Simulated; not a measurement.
# How much does Pb in Co(0001), 2x2 scatter?

How strong a scatterer is Pb in Co(0001), 2x2, and does relaxation matter?

Calculated with an electronic-structure code; plane-wave DFT, PBE, PAW files, collinear spin; ballistic transport by layer matching (Landauer), zero bias; PAW set soft_1, in the first sound run; inputs show where later runs differ.

## 1. Set-up

The cell holds 64 atoms: 63 Co and 1 Pb. Cell: a = 5.011 Å, b = 5.011 Å, c = 32.714 Å, α = 90.0°, β = 90.0°, γ = 120.0°. It derives from Co. Regions: lead, 40 atoms (40 Co); scattering region, 24 atoms (23 Co and 1 Pb). The structure is stacked along c, and the current runs across the ab planes.

## 2. Transmission at ideal sites

The defect sits in one plane of the supercell, all atoms on ideal sites; the layers about the cell's end are the lead. The mesh across the current, 12×12, is finer than the density's, because channels open and close sharply across the zone. Energies from -0.1 to 0.1 eV in steps of 0.05 eV are too few for the program's thermal sum, so it prints no conductance; for a metal the transmission near the Fermi level serves, at a fraction of the cost.

input.yaml

```yaml
crystal:
  lattice:
    - [5.0108, 0.0, 0.0]
    - [-2.5054, 4.3394800933, 0.0]
    - [0.0, 0.0, 32.7144]
  atoms:
    - { symbol: Co, position: [0.1666666667, 0.3333333333, 0.03125], spin: 2.0 }
    - { symbol: Co, position: [0.1666666667, 0.8333333333, 0.03125], spin: 2.0 }
    - { symbol: Co, position: [0.6666666667, 0.3333333333, 0.03125], spin: 2.0 }
    - { symbol: Co, position: [0.6666666667, 0.8333333333, 0.03125], spin: 2.0 }
    - { symbol: Co, position: [0.3333333333, 0.1666666667, 0.09375], spin: 2.0 }
    - { symbol: Co, position: [0.3333333333, 0.6666666667, 0.09375], spin: 2.0 }
    - { symbol: Co, position: [0.8333333333, 0.1666666667, 0.09375], spin: 2.0 }
    - { symbol: Co, position: [0.8333333333, 0.6666666667, 0.09375], spin: 2.0 }
    - { symbol: Co, position: [0.1666666667, 0.3333333333, 0.15625], spin: 2.0 }
    - { symbol: Co, position: [0.1666666667, 0.8333333333, 0.15625], spin: 2.0 }
    - { symbol: Co, position: [0.6666666667, 0.3333333333, 0.15625], spin: 2.0 }
    - { symbol: Co, position: [0.6666666667, 0.8333333333, 0.15625], spin: 2.0 }
    - { symbol: Co, position: [0.3333333333, 0.1666666667, 0.21875], spin: 2.0 }
    - { symbol: Co, position: [0.3333333333, 0.6666666667, 0.21875], spin: 2.0 }
    - { symbol: Co, position: [0.8333333333, 0.1666666667, 0.21875], spin: 2.0 }
    - { symbol: Co, position: [0.8333333333, 0.6666666667, 0.21875], spin: 2.0 }
    - { symbol: Co, position: [0.1666666667, 0.3333333333, 0.28125], spin: 2.0 }
    - { symbol: Co, position: [0.1666666667, 0.8333333333, 0.28125], spin: 2.0 }
    - { symbol: Co, position: [0.6666666667, 0.3333333333, 0.28125], spin: 2.0 }
    - { symbol: Co, position: [0.6666666667, 0.8333333333, 0.28125], spin: 2.0 }
    - { symbol: Co, position: [0.3333333333, 0.1666666667, 0.34375], spin: 2.0 }
    - { symbol: Co, position: [0.3333333333, 0.6666666667, 0.34375], spin: 2.0 }
    - { symbol: Co, position: [0.8333333333, 0.1666666667, 0.34375], spin: 2.0 }
    - { symbol: Co, position: [0.8333333333, 0.6666666667, 0.34375], spin: 2.0 }
    - { symbol: Co, position: [0.1666666667, 0.3333333333, 0.40625], spin: 2.0 }
    - { symbol: Co, position: [0.1666666667, 0.8333333333, 0.40625], spin: 2.0 }
    - { symbol: Co, position: [0.6666666667, 0.3333333333, 0.40625], spin: 2.0 }
    - { symbol: Co, position: [0.6666666667, 0.8333333333, 0.40625], spin: 2.0 }
    - { symbol: Co, position: [0.3333333333, 0.1666666667, 0.46875], spin: 2.0 }
    - { symbol: Co, position: [0.3333333333, 0.6666666667, 0.46875], spin: 2.0 }
    - { symbol: Co, position: [0.8333333333, 0.1666666667, 0.46875], spin: 2.0 }
    - { symbol: Co, position: [0.8333333333, 0.6666666667, 0.46875], spin: 2.0 }
    - { symbol: Pb, position: [0.1666666667, 0.3333333333, 0.53125] }
    - { symbol: Co, position: [0.1666666667, 0.8333333333, 0.53125], spin: 2.0 }
    - { symbol: Co, position: [0.6666666667, 0.3333333333, 0.53125], spin: 2.0 }
    - { symbol: Co, position: [0.6666666667, 0.8333333333, 0.53125], spin: 2.0 }
    - { symbol: Co, position: [0.3333333333, 0.1666666667, 0.59375], spin: 2.0 }
    - { symbol: Co, position: [0.3333333333, 0.6666666667, 0.59375], spin: 2.0 }
    - { symbol: Co, position: [0.8333333333, 0.1666666667, 0.59375], spin: 2.0 }
    - { symbol: Co, position: [0.8333333333, 0.6666666667, 0.59375], spin: 2.0 }
    - { symbol: Co, position: [0.1666666667, 0.3333333333, 0.65625], spin: 2.0 }
    - { symbol: Co, position: [0.1666666667, 0.8333333333, 0.65625], spin: 2.0 }
    - { symbol: Co, position: [0.6666666667, 0.3333333333, 0.65625], spin: 2.0 }
    - { symbol: Co, position: [0.6666666667, 0.8333333333, 0.65625], spin: 2.0 }
    - { symbol: Co, position: [0.3333333333, 0.1666666667, 0.71875], spin: 2.0 }
    - { symbol: Co, position: [0.3333333333, 0.6666666667, 0.71875], spin: 2.0 }
    - { symbol: Co, position: [0.8333333333, 0.1666666667, 0.71875], spin: 2.0 }
    - { symbol: Co, position: [0.8333333333, 0.6666666667, 0.71875], spin: 2.0 }
    - { symbol: Co, position: [0.1666666667, 0.3333333333, 0.78125], spin: 2.0 }
    - { symbol: Co, position: [0.1666666667, 0.8333333333, 0.78125], spin: 2.0 }
    - { symbol: Co, position: [0.6666666667, 0.3333333333, 0.78125], spin: 2.0 }
    - { symbol: Co, position: [0.6666666667, 0.8333333333, 0.78125], spin: 2.0 }
    - { symbol: Co, position: [0.3333333333, 0.1666666667, 0.84375], spin: 2.0 }
    - { symbol: Co, position: [0.3333333333, 0.6666666667, 0.84375], spin: 2.0 }
    - { symbol: Co, position: [0.8333333333, 0.1666666667, 0.84375], spin: 2.0 }
    - { symbol: Co, position: [0.8333333333, 0.6666666667, 0.84375], spin: 2.0 }
    - { symbol: Co, position: [0.1666666667, 0.3333333333, 0.90625], spin: 2.0 }
    - { symbol: Co, position: [0.1666666667, 0.8333333333, 0.90625], spin: 2.0 }
    - { symbol: Co, position: [0.6666666667, 0.3333333333, 0.90625], spin: 2.0 }
    - { symbol: Co, position: [0.6666666667, 0.8333333333, 0.90625], spin: 2.0 }
    - { symbol: Co, position: [0.3333333333, 0.1666666667, 0.96875], spin: 2.0 }
    - { symbol: Co, position: [0.3333333333, 0.6666666667, 0.96875], spin: 2.0 }
    - { symbol: Co, position: [0.8333333333, 0.1666666667, 0.96875], spin: 2.0 }
    - { symbol: Co, position: [0.8333333333, 0.6666666667, 0.96875], spin: 2.0 }
magnetization:
  spin_polarized: true
kpoints:
  mp_grid: { grid: [5, 5, 1] }
hamiltonian:
  xc: pbe
  pseudopotentials: { kind: paw, paw: { folder: soft_1 } }
scf:
  occupations: { method: fermi_dirac, width: 0.1 }
output:
  transmission: { leads: [[0, 8]], kmesh: [12, 12], e_range: [-0.1, 0.1], de: 0.05 }
  write_potential: true
  write_density: true
  volumetric_format: npy
  elf: true
```

Command:

```console
$ dft run input.yaml --threads 4 --pin off --max-ram 15360MiB --backend cpu --events-out ev --progress --plain --runs-dir out
```

Numbers of over 12 decimals in the logs are rounded to 6 here.

The program printed:

```text
Engine: dft, aarch64-unknown-linux-gnu
Pseudopotentials: kind: paw
Pseudopotential: Co, paw, valence charge 17, recommended cutoff 420 eV (normal), soft_1/Co.paw
Pseudopotential: Pb, paw, valence charge 14, recommended cutoff 420 eV (normal), soft_1/Pb.paw
Functional definition: PBE
  parameter kappa = 0.804
  parameter beta = 0.066725
  exchange = pbe_x(kappa = kappa, mu = beta*pi^2/3)
  correlation = pbe_c(beta = beta)
Crystal: 64 atoms, lattice volume = 711.351 Å³
Basis set: ecut = 420 eV, 14011 PW (Γ)
Bands: 727, of which v1, the nominal top of the filled ones, is band 543 counted from 1 (542 counted from 0)
Symmetry: 12 space group operations
Space group: P-6m2 (ITA 187), of the structure as read, at distance tolerance 8.9e-5 Å
Magnetic group: BNS 187.209 (UNI 1439), of the structure as read, at distance tolerance 8.9e-5 Å
k-points: 5 of 25 (time reversal used)
Non-local potential: Co, projectors of the file, l = 0: 3, l = 1: 2, l = 2: 3, l = 3: 1
Non-local potential: Pb, projectors of the file, l = 0: 2, l = 1: 2, l = 2: 2, l = 3: 1
PAW form: soft (Blöchl's): semilocal exchange-correlation on the pseudo side does not see the compensation charge
PAW one-centre angular grid: Co, 590 points (default); XC on 64 Gauss nodes
PAW one-centre angular grid: Pb, 590 points (default); XC on 64 Gauss nodes
Initial density: superposition of atomic densities (chi_scale 0.1, normalization cell, long waves of neutral atoms (reshape's long-wave potential 3.07 eV rms, cloud 2.72 Å wide))
Starting moments: Σ|m| = 126 μB on 63 of 64 sites
Initial wavefunctions: pseudopotential atomic-orbital guess
Functional: x = pbe(κ = 0.804, μ = 0.219515), c = pbe(β = 0.066725)
SCF iter   1: F=—  HF=-334830.220806 eV  |F-HF|=—  |Δ(HF+E_count)|=         —  Δρ=5.57e-2 (↑4.00e-2 ↓5.57e-2)  dr2=6.03e1  dr2_m=1.51e0  M=108.911 μB ∫|m|=113.712 μB  β_m=0.30  ethr=3.10e-3  ⟨swp⟩=6.0  Hψ=27558  notcnv=0  defer=6
Mixer restart at iter 1: flushing history
preconditioner: auto → Kerker (q_TF=auto, 2.927 Å⁻¹)  [metal: Δε(μ)=0.012 eV  Ē_g=8.646 eV  σ=0.100 eV  W_gap=0.03  n_scr=312 (ndim 8)  ℏωp=33.6 eV  f_vac=0.000  D(μ)=58.24/eV (n_scr^D=646)]
spin=Collinear: Kerker preconditioning applied to the charge; magnetization (m = ρ↑ − ρ↓) channel mixes plain (no charge-response kernel on spin).
SCF iter   2: F=—  HF=-334813.391177 eV  |F-HF|=—  |Δ(HF+E_count)|=    1.68e1  Δρ=2.00e-2 (↑2.00e-2 ↓1.92e-2)  dr2=1.52e1  dr2_m=1.21e0  M=108.567 μB ∫|m|=114.716 μB  β_m=0.32  ethr=3.10e-3  ⟨swp⟩=2.8  Hψ=11367  notcnv=0  defer=1000
SCF iter   3: F=—  HF=-334828.377554 eV  |F-HF|=—  |Δ(HF+E_count)|=    1.50e1  Δρ=2.02e-2 (↑2.02e-2 ↓1.56e-2)  dr2=1.10e1  dr2_m=5.85e-1  M=106.492 μB ∫|m|=113.881 μB  β_m=0.52  ethr=1.40e-3  ⟨swp⟩=2.4  Hψ=8237  notcnv=0  defer=999
SCF iter   4: F=—  HF=-334849.130771 eV  |F-HF|=—  |Δ(HF+E_count)|=    2.08e1  Δρ=1.78e-2 (↑1.78e-2 ↓1.55e-2)  dr2=6.23e0  dr2_m=2.09e-1  M=103.748 μB ∫|m|=112.888 μB  β_m=0.78  ethr=1.01e-3  ⟨swp⟩=3.0  Hψ=11497  notcnv=0  defer=999
SCF iter   5: F=—  HF=-334854.321691 eV  |F-HF|=—  |Δ(HF+E_count)|=    5.19e0  Δρ=5.34e-3 (↑5.34e-3 ↓5.17e-3)  dr2=1.22e0  dr2_m=4.23e-2  M=102.580 μB ∫|m|=112.650 μB  β_m=0.74  ethr=5.74e-4  ⟨swp⟩=3.0  Hψ=12927  notcnv=0  defer=1018
SCF iter   6: F=—  HF=-334854.168439 eV  |F-HF|=—  |Δ(HF+E_count)|=   1.53e-1  Δρ=6.61e-3 (↑2.12e-3 ↓6.61e-3)  dr2=5.87e-1  dr2_m=4.58e-2  M=102.435 μB ∫|m|=112.675 μB  β_m=0.87  ethr=1.13e-4  ⟨swp⟩=2.0  Hψ=12717  notcnv=0  defer=1053
SCF iter   7: F=—  HF=-334854.234708 eV  |F-HF|=—  |Δ(HF+E_count)|=   6.63e-2  Δρ=3.15e-3 (↑1.47e-3 ↓3.15e-3)  dr2=1.60e-1  dr2_m=6.60e-3  M=102.552 μB ∫|m|=112.800 μB  β_m=0.79  ethr=5.41e-5  ⟨swp⟩=2.0  Hψ=8254  notcnv=0  defer=1047
SCF iter   8: F=—  HF=-334854.225910 eV  |F-HF|=—  |Δ(HF+E_count)|=   8.80e-3  Δρ=6.87e-4 (↑4.89e-4 ↓6.87e-4)  dr2=9.86e-3  dr2_m=1.47e-4  M=102.609 μB ∫|m|=112.880 μB  β_m=0.81  ethr=1.47e-5  ⟨swp⟩=2.0  Hψ=10202  notcnv=0  defer=1048
SCF iter   9: F=—  HF=-334854.226139 eV  |F-HF|=—  |Δ(HF+E_count)|=         —  Δρ=8.10e-4 (↑5.23e-4 ↓8.10e-4)  dr2=1.42e-2  dr2_m=2.59e-4  M=102.622 μB ∫|m|=112.898 μB  β_m=0.81  ethr=9.08e-7  ⟨swp⟩=2.4  Hψ=13021  notcnv=0  defer=1050
[...]
SCF iter  13: F=—  HF=-334854.225496 eV  |F-HF|=—  |Δ(HF+E_count)|=   1.78e-5  Δρ=6.47e-5 (↑1.56e-5 ↓6.47e-5)  dr2=1.36e-4  dr2_m=7.83e-6  M=102.627 μB ∫|m|=112.898 μB  β_m=0.52  ethr=8.80e-9  ⟨swp⟩=2.0  Hψ=10110  notcnv=0  defer=1050
SCF iter  14: F=—  HF=-334854.225504 eV  |F-HF|=—  |Δ(HF+E_count)|=   7.39e-6  Δρ=5.87e-5 (↑1.44e-5 ↓5.87e-5)  dr2=5.70e-5  dr2_m=4.75e-6  M=102.627 μB ∫|m|=112.898 μB  β_m=0.58  ethr=8.80e-9  ⟨swp⟩=1.1  Hψ=7271  notcnv=0  defer=1050
SCF iter  15: F=—  HF=-334854.225508 eV  |F-HF|=—  |Δ(HF+E_count)|=   4.45e-6  Δρ=2.04e-5 (↑8.27e-6 ↓2.04e-5)  dr2=1.56e-5  dr2_m=5.36e-7  M=102.626 μB ∫|m|=112.897 μB  β_m=0.58  ethr=5.25e-9  ⟨swp⟩=2.0  Hψ=9505  notcnv=0  defer=1050
SCF iter  16: F=—  HF=-334854.225508 eV  |F-HF|=—  |Δ(HF+E_count)|=   5.69e-7  Δρ=5.72e-6 (↑4.08e-6 ↓5.72e-6)  dr2=7.49e-7  dr2_m=8.49e-8  M=102.626 μB ∫|m|=112.897 μB  β_m=0.79  ethr=1.44e-9  ⟨swp⟩=1.8  Hψ=8019  notcnv=0  defer=1050
SCF iter  17: F=—  HF=-334854.225508 eV  |F-HF|=—  |Δ(HF+E_count)|=   1.23e-7  Δρ=3.56e-6 (↑1.98e-6 ↓3.56e-6)  dr2=3.04e-7  dr2_m=1.68e-8  M=102.626 μB ∫|m|=112.896 μB  β_m=0.86  ethr=6.90e-11  ⟨swp⟩=2.2  Hψ=11727  notcnv=0  defer=1050
SCF iter  18: F=—  HF=-334854.225508 eV  |F-HF|=—  |Δ(HF+E_count)|=   8.50e-9  Δρ=4.11e-6 (↑2.34e-6 ↓4.11e-6)  dr2=4.17e-7  dr2_m=6.94e-9  M=102.626 μB ∫|m|=112.896 μB  β_m=0.64  ethr=2.80e-11  ⟨swp⟩=2.1  Hψ=10851  notcnv=0  defer=1050
SCF iter  19: F=—  HF=-334854.225508 eV  |F-HF|=—  |Δ(HF+E_count)|=   2.61e-8  Δρ=1.18e-6 (↑5.29e-7 ↓1.18e-6)  dr2=4.97e-8  dr2_m=1.43e-9  M=102.626 μB ∫|m|=112.896 μB  β_m=0.82  ethr=2.80e-11  ⟨swp⟩=2.3  Hψ=9473  notcnv=0  defer=1050
SCF iter  20: F=—  HF=-334854.225508 eV  |F-HF|=—  |Δ(HF+E_count)|=   2.79e-9  Δρ=1.28e-6 (↑5.98e-7 ↓1.28e-6)  dr2=6.20e-8  dr2_m=1.18e-9  M=102.626 μB ∫|m|=112.896 μB  β_m=0.72  ethr=4.58e-12  ⟨swp⟩=2.1  Hψ=8993  notcnv=0  defer=1050
SCF iter  21: F=—  HF=-334854.225508 eV  |F-HF|=—  |Δ(HF+E_count)|=  1.75e-10  Δρ=1.81e-6 (↑6.44e-7 ↓1.81e-6)  dr2=3.70e-7  dr2_m=2.52e-9  M=102.626 μB ∫|m|=112.896 μB  β_m=0.57  ethr=4.58e-12  ⟨swp⟩=1.6  Hψ=7869  notcnv=0  defer=1050
SCF iter  22: F=-334854.225508 eV  HF=-334854.225508 eV  |F-HF|=4.53e-8  |Δ(HF+E_count)|=   2.39e-9  Δρ=1.54e-6 (↑3.90e-7 ↓1.54e-6)  dr2=4.69e-8  dr2_m=2.25e-9  M=102.626 μB ∫|m|=112.896 μB  ethr=4.58e-12  ⟨swp⟩=10.3  Hψ=37435  notcnv=0
SCF 1 converged in 22 iterations: F = -334854.225508 eV  dr2 = 4.69e-8
  greatest PAW one-centre occupation: 1.001 electrons in one spin orbital (limit 2), on the Co atom at site 35 (counted from 0), in its partial waves of l = 1
transmission: 160 of 1596 steps passed
transmission: 320 of 1596 steps passed
[...]
transmission: 1596 of 1596 steps passed
some or all of what a close reads of its open shells is tried by no SCF: some or all of their fillings by name were not asked, since the model of its bands would take too long in so large a cell. Whether a lower state lies along it is not known (a run that goes on reads the state that it goes on from)
SCF converged after 22 iterations
Magnetization: 102.6264 μB (593.8132 up, 491.1868 down)
Absolute magnetization: 113.0106 μB (∫|ρ↑−ρ↓|, with the PAW one-centre terms)
Spin contamination: 1.8109 ħ² per cell (⟨S²⟩ above its minimum at these occupations)
Per-site moments (μB) at R_I (Å): [(1.739294, 1.033141), (1.739628, 1.033141), (1.739628, 1.033141), (1.739628, 1.033141), (1.739813, 1.033141), (1.739813, 1.033141), (1.739813, 1.033141), (1.739757, 1.033141), (1.739799, 1.033141), (1.740223, 1.033141), (1.740223, 1.033141), (1.740223, 1.033141), (1.739886, 1.033141), (1.739886, 1.033141), (1.739886, 1.033141), (1.739864, 1.033141), (1.737128, 1.033141), (1.740214,  [...]
Free energy (F): -334854.225508 eV
Harris-Foulkes:  -334854.225508 eV  (|F-HF|=4.53e-8)
Internal energy: -334852.279472 eV  (E = F + TS)
E sigma→0 (E₀):  -334853.252490 eV
Entropy (-TS):   -1.946035 eV (-30.407 meV/atom)
Fermi energy:    18.437798 eV
--- Per-component energies (eV) ---
  E_band       = -15560.032402
  E_kinetic    = 18671.745379
  E_local      = -169779.931411  (includes V_loc(G=0)·N_el)
  E_nonlocal   = 27681.098302
  E_hartree    = 75338.238747
  E_xc         = -6008.678656
  E_vxc        = -7607.309257  (∫ρ·V_xc dr)
  E_paw        = -109412.269685  (= ΣΔE_a)
  E_vpaw       = -35202.115580  (= ΣTr[D̂ρ^β])
  E_aug_tail   = -0.001044  (compensation charges beyond the density's cutoff)
  E_ewald      = -171342.481105
  E_smearing   = -1.946035  (= −TS)
  E_closure    = 0.000000  (closes the sum)
  Σ components = -334854.225508   (vs F -334854.225508, Δ=0.00e0)
--- Band table (eV; the first three rows and the last of 10) ---
  k-point 0 ↑: bands = [... 539 lower, 17.7436, 17.7464, 17.7464, 17.7489, 17.7489, 17.7511, 17.7558, 17.7558, ... 180 higher]
  k-point 1 ↑: bands = [... 539 lower, 17.5909, 17.5911, 17.5919, 17.5965, 17.5967, 17.6034, 17.6060, 17.6120, ... 180 higher]
  k-point 2 ↑: bands = [... 539 lower, 17.3148, 17.3236, 17.3416, 17.3539, 17.3754, 17.3768, 17.4135, 17.4420, ... 180 higher]
  k-point 4 ↓: bands = [... 539 lower, 19.1887, 19.2272, 19.2433, 19.2444, 19.2482, 19.2610, 19.2694, 19.2709, ... 180 higher]
--- Transmission ---
  basis      : 199 plane waves across, 42 finite elements along
  points     : 19, standing for a mesh of 12 x 12
  energies   : 5 from -0.100000 to 0.100000 eV about the Fermi level, 0.050000 eV apart; the leads are filled to 0.000000 eV, and channels, transmission and decay are at 0.000000 eV
  crystal 0  : Co8, at the sites [0, 8], period 4.0893 Å, over 30.67 Å; its Hamiltonian steps by up to 0.9 meV
    offset         : up to 0.0000 Å between an atom of the period and one for which it stands
    channels       : 2.333333e0 up, 5.006944e0 down
    conductance    : none, the energies end too early or step too widely for 300 K: set another output.transmission.e_range or a lower de, or, where they end at an eighth of basis.ecutwfc, a higher one
    slowest decay  : 0.1125 /Å at (0.0000, 0.0000)
  junction   : crystal 0 to crystal 0, 1.35 to 29.97 Å
    transmission   : 1.885476e0 up, 2.442680e0 down
    conductance    : none, the energies end too early or step too widely for 300 K: set another output.transmission.e_range or a lower de, or, where they end at an eighth of basis.ecutwfc, a higher one
```

It took 26 min on 4 threads of Arm Neoverse V1, shared host; peak memory 6.8 GiB; 1.6 h of CPU time.

The column dr2 measures how far the density is from self-consistency, as an energy; F and HF (Harris–Foulkes) agree once it is small.

Numbers from this step:

* free energy: -334854.2255 eV
* energy at zero smearing: -334853.2525 eV
* Fermi energy: 18.44 eV
* magnetization: 102.6 μB
* absolute magnetization: 113.0 μB
* cell area: 21.74 Å²
* transmission, spin up: 1.885
* transmission, spin down: 2.443
* open channels, spin up: 2.333
* open channels, spin down: 5.007
* step of the lead's potential: 0.9 meV

Per spin. Transmission, zone mean against energy, zero at the Fermi level:

```tsv
energy (eV)	T up	T down
-0.1000	1.89	2.86
-0.0500	1.80	2.70
0.0000	1.89	2.44
0.0500	2.01	2.62
0.1000	2.05	2.70
```

Per spin. Open channels, zone mean against energy, zero at the Fermi level:

```tsv
energy (eV)	lead up	lead down
-0.1000	2.33	5.28
-0.0500	2.33	5.17
0.0000	2.33	5.01
0.0500	2.29	5.22
0.1000	2.29	5.36
```

Transmission over k1 and k2. At 0.0000 eV from the Fermi level, spin up.

Values, 12 rows by 12 columns:
```
1.00 1.76 1.15 2.76 2.76 1.15 1.76 1.00 2.47 2.89 2.89 2.47
2.57 1.15 1.79 1.61 2.82 1.61 1.79 1.15 2.57 2.89 2.91 2.89
2.88 2.76 1.61 1.81 1.80 1.80 1.81 1.61 2.76 2.88 2.89 2.89
2.57 2.76 2.82 1.80 1.77 0.41 1.77 1.80 2.82 2.76 2.57 2.47
1.00 1.15 1.61 1.80 0.41 0.13 0.13 0.41 1.80 1.61 1.15 1.00
1.75 1.76 1.79 1.81 1.77 0.13 0.00 0.13 1.77 1.81 1.79 1.76
1.00 1.00 1.15 1.61 1.80 0.41 0.13 0.13 0.41 1.80 1.61 1.15
2.57 2.47 2.57 2.76 2.82 1.80 1.77 0.41 1.77 1.80 2.82 2.76
2.88 2.89 2.89 2.88 2.76 1.61 1.81 1.80 1.80 1.81 1.61 2.76
2.57 2.89 2.91 2.89 2.57 1.15 1.79 1.61 2.82 1.61 1.79 1.15
1.00 2.47 2.89 2.89 2.47 1.00 1.76 1.15 2.76 2.76 1.15 1.76
1.75 1.00 2.57 2.88 2.57 1.00 1.75 1.00 2.57 2.88 2.57 1.00
```
Columns: k1 (b1) from -0.5 to 0.417; rows upwards: k2 (b2) from -0.5 to 0.417.

Open channels over k1 and k2. At 0.0000 eV from the Fermi level, spin up.

Ten even steps from '0' (0.00) to '9' (3.00):
```
666996669999
966696669999
996666669999
999693969999
666633336666
666693039666
666663333666
999996939699
999996666669
999996669666
699996669966
669996669996
```
Columns: k1 (b1) from -0.5 to 0.417; rows upwards: k2 (b2) from -0.5 to 0.417.

Transmission over k1 and k2. At 0.0000 eV from the Fermi level, spin down.

Ten even steps from '0' (1.14) to '9' (7.64):
```
101001011001
112222211020
102222220100
102242422011
112229922211
002249994220
111222992221
111022424220
100102222220
102011222221
110011010010
011111011111
```
Columns: k1 (b1) from -0.5 to 0.417; rows upwards: k2 (b2) from -0.5 to 0.417.

Open channels over k1 and k2. At 0.0000 eV from the Fermi level, spin down.

Ten even steps from '0' (4.0) to '9' (11.0):
```
000000002002
001111100040
001111110000
001144411002
001149941100
001149994110
000114994110
020011444110
000001111110
004000111110
020020000000
000000000000
```
Columns: k1 (b1) from -0.5 to 0.417; rows upwards: k2 (b2) from -0.5 to 0.417.

Spin density in the ca plane at fractional y = 0.333, with atoms of Co and Pb within 0.2 Å of it.

Values in e/Å³, 7 rows by 16 columns, each cell a mean:
```
0.0 0.0 0.0 0.1 0.0 0.0 0.0 0.1 0.0 0.0 0.0 0.1 0.0 0.0 0.0 0.1
0.3 0.7 0.0 0.0 0.3 0.7 0.0 0.0 0.2 0.6 0.0 0.0 0.2 0.8 0.0 0.0
0.7 1.6 0.0 0.0 0.6 1.7 0.0 0.0 0.4 1.4 0.0 0.0 0.4 1.9 0.0 0.0
0.0 0.0 0.0 0.1 0.0 0.1 0.0 0.1 0.0 0.0 0.0 0.1 0.0 0.1 0.0 0.1
0.0 0.1 0.0 0.1 0.0 0.1 0.0 0.1 0.0 0.0 0.0 0.1 0.0 0.1 0.0 0.1
0.8 1.7 0.0 0.0 0.7 1.8 0.0 0.0 0.0 0.0 0.0 0.0 0.4 2.1 0.0 0.0
0.2 0.5 0.0 0.0 0.2 0.5 0.0 0.0 0.0 0.0 0.0 0.0 0.1 0.6 0.0 0.0
```
Columns run along c (16.0 Å, from fractional 0.26 to 0.74 of the cell), rows up along a (5.0 Å). Atoms in or near the plane, at fractional coordinates: Co at (0.28, 0.17), Co at (0.28, 0.67), Co at (0.41, 0.17), Co at (0.41, 0.67), Pb at (0.53, 0.17), Co at (0.53, 0.67), Co at (0.66, 0.17), Co at (0.66, 0.67).

(Part 1 of 3 ends here.)

[Logs are printed without paths, hosts, clocks, repeated set-up lines and the standing remarks that a program may print on its own settings, such as how far it seeks lower states.]

[Hosts, paths, dates, database ids (printed as entryN), source tags and the programs' standing remarks are cut or masked in the printed files.]
